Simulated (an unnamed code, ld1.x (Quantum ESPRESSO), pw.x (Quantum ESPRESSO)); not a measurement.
Equation-of-state test of one RRKJ potential (vanadium (V))

vanadium, norm-conserving RRKJ (Kleinman–Bylander form), made with ld1.x (Quantum ESPRESSO) 7.5 (PBE, scalar-relativistic). Core [Ar], reference 3d3 4s2 4p0. Waves: 4p (bound, empty): rc 3.00 bohr; 3d (bound): rc 1.50 bohr; 4s (bound): rc 2.40 bohr. Local part: the s channel. Core correction: a·sin(br)/r model core inside 1.05 bohr. rho0 = 0.02.

Atomic tests: cutoffs needed: 70 Ry and 80 Ry (the cutoffs (Ry, on a coarse ladder) from which the occupation-weighted sum of valence levels, in a spherical-Bessel basis at the reference potential, stays within 10 and 1 mRy of its value at 400 Ry); ghost test: no extra level below or beside the all-electron valence levels (p, d, s, f tested) (spherical-Bessel basis up to 400 Ry, 20 bohr box); configuration tests: 1 of 7 tests not solved or not reliable.

Crystal test: bcc V in pw.x 7.5, no spin, 15³ k-points, Fermi–Dirac smearing 0.01 Ry, cutoffs 100/400 Ry. The reference is all-electron LAPW (unnamed code) with the same functional, mesh and smearing; V0 and B0 come from Birch–Murnaghan fits to the pressures at five volumes. Errors are pseudo minus all-electron; Δ is the rms difference of the E(V) curves that follow from these fits, minima aligned, over ±6 % about the mean V0. Mesh and smearing are coarse, so the numbers serve the comparison and aren't converged zero-temperature values; the lattice is a test structure that the element need not adopt.

All-electron: a0 = 3.000 Å (V0 = 13.50 Å³/atom), B0 = 179.4 GPa.

Problem. How far does the potential miss the all-electron equation of state?

Solution. mean pressure error (GPa): +12.91. The pressure does not cross zero within the volumes sampled, so no fit is given. The largest radius (3.00 bohr) exceeds half the bond length (2.45 bohr), so the spheres overlap, which is one possible source of error among others. This is a poor potential for the solid. Atomic configuration tests: 1 of 7 tests not solved or not reliable.

| V (Å³/atom) | P all-electron (GPa) | P pseudo (GPa) |
| --- | --- | --- |
| 12.758 | 11.27 | 26.61 |
| 13.093 | 5.78 | 19.77 |
| 13.429 | 0.92 | 13.70 |
| 13.765 | -3.39 | 8.31 |
| 14.100 | -7.21 | 3.51 |

Problem. At the middle volume, how do free energy and pressure move when the wave cutoff is lowered (ecutrho kept at four times it)?

Solution.

| cutoff (Ry) | shift of F (meV/atom) | shift of P (GPa) |
| --- | --- | --- |
| 45 | +5279.5 | -235.19 |
| 60 | +506.3 | -45.40 |
| 80 | +4.0 | +0.18 |

Input at the middle volume:

```
&control
  calculation='scf', prefix='x', pseudo_dir='./', outdir='./tmp', tstress=.true., disk_io='none'
/
&system
  ibrav=0, nat=1, ntyp=1, ecutwfc=100, ecutrho=400, nbnd=9,
  occupations='smearing', smearing='fd', degauss=0.01
/
&electrons
  conv_thr=1e-09, mixing_beta=0.4, electron_maxstep=70
/
ATOMIC_SPECIES
V 1.0 V.UPF
CELL_PARAMETERS angstrom
  -1.49736575 1.49736575 1.49736575
  1.49736575 -1.49736575 1.49736575
  1.49736575 1.49736575 -1.49736575
ATOMIC_POSITIONS crystal
V 0.0000 0.0000 0.0000
K_POINTS automatic
15 15 15 0 0 0
```

```bash
pw.x < V.scf.in > V.scf.out
```

Lines of the output:

```
Message from routine setup:
     using ibrav=0 with symmetry is DISCOURAGED, use correct ibrav instead
     lattice parameter (alat)  =       4.9010  a.u.
     unit-cell volume          =      90.6234 (a.u.)^3
     number of electrons       =         5.00
     number of Kohn-Sham states=            9
     kinetic-energy cutoff     =     100.0000  Ry
     charge density cutoff     =     400.0000  Ry
     scf convergence threshold =      1.0E-09
     Exchange-correlation= PBE
     number of k points=   120  Fermi-Dirac smearing, width (Ry)=  0.0100
     iteration #  1     ecut=   100.00 Ry     beta= 0.40
     total energy              =     -24.88216588 Ry
     estimated scf accuracy    <       0.03822029 Ry
     iteration #  2     ecut=   100.00 Ry     beta= 0.40
     total energy              =     -24.88854917 Ry
     estimated scf accuracy    <       0.00074649 Ry
     iteration #  3     ecut=   100.00 Ry     beta= 0.40
     total energy              =     -24.88861526 Ry
     estimated scf accuracy    <       0.00021887 Ry
     iteration #  4     ecut=   100.00 Ry     beta= 0.40
     total energy              =     -24.88861754 Ry
     estimated scf accuracy    <       0.00000054 Ry
     iteration #  5     ecut=   100.00 Ry     beta= 0.40
     total energy              =     -24.88861767 Ry
     estimated scf accuracy    <          5.7E-09 Ry
     iteration #  6     ecut=   100.00 Ry     beta= 0.40
     total energy              =     -24.88861767 Ry
     estimated scf accuracy    <          7.8E-09 Ry
     iteration #  7     ecut=   100.00 Ry     beta= 0.40
     the Fermi energy is    11.0762 ev
!    total energy              =     -24.88861767 Ry
     estimated scf accuracy    <          2.2E-11 Ry
     smearing contrib. (-TS)   =      -0.00733612 Ry
     The total energy is F=E-TS. E is the sum of the following terms:
     one-electron contribution =       8.28901887 Ry
     hartree contribution      =       0.80158071 Ry
     xc contribution           =     -17.89531962 Ry
     ewald contribution        =     -16.07656151 Ry
     convergence has been achieved in   7 iterations
          total   stress  (Ry/bohr**3)                   (kbar)     P=      137.00
     Message from routine punch:
     Nothing written, as per user request (disk_io='none')
```

The run at the middle volume (120 k-points, 7 iterations) took about 9.4 s on one core of a shared host (Neoverse-V2, 96 threads, 742 GiB, load 29).
